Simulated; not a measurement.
Cu Kα1 powder pattern (kinematic, no thermal factors).
2θ (°) (relative intensity): 11.90 (81), 12.15 (6), 17.13 (2), 23.94 (6), 25.44 (1), 27.15 (50), 27.38 (2), 28.12 (5), 28.23 (100), 34.28 (23), 34.66 (15), 35.12 (24), 35.31 (38), 35.57 (1), 36.25 (2), 38.89 (1), 41.27 (1), 41.59 (1), 43.63 (36), 44.44 (16), 44.70 (34), 45.27 (8), 45.44 (17), 45.50 (4), 47.15 (5), 49.01 (13), 50.58 (1), 51.81 (9), 52.00 (1), 53.74 (15), 55.46 (1), 55.89 (1), 55.99 (2), 56.51 (4), 58.14 (10), 58.26 (1), 58.39 (7), 62.47 (2), 63.02 (6), 65.44 (10), 67.34 (9), 67.83 (3), 68.03 (9), 68.72 (6), 69.05 (9), 69.74 (6), 71.34 (7), 73.48 (7), 73.50 (5), 74.06 (4), 74.87 (2), 75.32 (3), 77.22 (2), 77.33 (4), 78.84 (3), 78.86 (3), 79.68 (2), 80.51 (5), 80.56 (2), 81.06 (6), 81.85 (2), 82.70 (6), 82.77 (5), 83.45 (6), 83.86 (1), 84.58 (2), 85.47 (3)

The pattern is computed from a structure relaxed with DFT PBE, scalar-relativistic, plane waves, PAW. No spin polarisation. Its elements are Hf, Sn, Te.

Give the structure.

HfSnTe4.
Space group P2/m (No. 10). a = 7.279 Å, b = 3.989 Å, c = 7.428 Å, α = 90.00°, β = 90.61°, γ = 90.00°
| atom | site | symmetry | x | y | z |
| --- | --- | --- | --- | --- | --- |
| Hf | 1e | 2/m | 0.5000 | 0.5000 | 0.0000 |
| Sn | 1a | 2/m | 0.0000 | 0.0000 | 0.0000 |
| Te | 2n | m | 0.1856 | 0.5000 | 0.2373 |
| Te | 2m | m | 0.6584 | 0.0000 | 0.2387 |

A pattern alone doesn't exclude other cells with like lines; this is the one computed.

It was reached by relaxing an invented guess, and it needn't be the stable form of this composition. No dispersion correction is applied, so the spacing between layers, chains or molecules is poorly fixed.

Wall-clock times with 6 atoms in the input, where recorded: PBE cell relaxation, 43 s; PBE single point, 76 s. They ran on 4 threads of Arm Neoverse V2. Launch command: `dft run input.yaml --threads 4 --pin off --max-ram 8192MiB --backend cpu --events-out ev --progress --plain --runs-dir out`. Each time covers all that its run computed. The hosts were shared, so the times are rough. The program was a development build.
